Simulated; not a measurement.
These are results of DFT PBE, scalar-relativistic, plane waves, PAW, not measurements. All cells share a 420 eV cutoff and Γ-centred k meshes spaced at most about 0.3 Å⁻¹ (about 0.25 or finer for metals, 2π included). Spin is collinear in cells that carry moments; the others ran without spin or lost their moments.

These are static total energies at zero pressure.

Question: Which of these relaxed structures of ZrTiS₃ is the lowest in energy?
A. (no moments) Space group Ama2 (No. 40), orthorhombic, a = 7.974 Å, b = 7.454 Å, c = 6.061 Å. Zr is surrounded by 6 S at 2.57–2.69 Å, 2 S at 3.22 Å and 2 Ti at 3.42 Å; Ti is surrounded by 4 S at 2.37–2.45 Å, 2 S at 2.61 Å and 2 Zr at 3.42 Å; S on a site of symmetry 1 has 1 Ti at 2.45 Å, 1 Ti at 2.61 Å and 2 Zr at 2.64–2.69 Å; around S on a site of symmetry m lie 2 Ti at 2.37 Å and 2 Zr at 2.57–2.58 Å.
B. (parallel moments up to 1.0 μB) Space group Pm-3m (No. 221), cubic, a = 4.623 Å. Around Ti lie 6 S at 2.31 Å; Zr has 12 S at 3.27 Å; around S lie 2 Ti at 2.31 Å, 4 Zr at 3.27 Å and 8 S at 3.27 Å.
C. (parallel moments up to 1.9 μB) Space group Pm-3m (No. 221), cubic, a = 4.938 Å. Zr has 6 S at 2.47 Å; Ti is surrounded by 12 S at 3.49 Å; S is surrounded by 2 Zr at 2.47 Å, 4 Ti at 3.49 Å and 8 S at 3.49 Å.

Answer: A. The next of these, B, lies 0.66 eV/atom higher. Forms: A Ama2; B cubic perovskite type, Pm-3m; C cubic perovskite type, Pm-3m. Counting S atoms around Ti and Zr (those within 1.25 times the shortest such distance or 1.15 times the sum of covalent radii; the shortest distance is added where it is long for a bond): A has Zr 6, Ti 6; B has Zr 12, Ti 6; C has Zr 6, Ti 12 from 3.5 Å. Origin: A, invented, then shaken at random and relaxed again; B and C, invented.

The magnetic state reached may not be the lowest. Cells relaxed within their symmetry can be saddle points. Some structure types and database cells were kept out of the candidates from the start, so a known form may be missing.
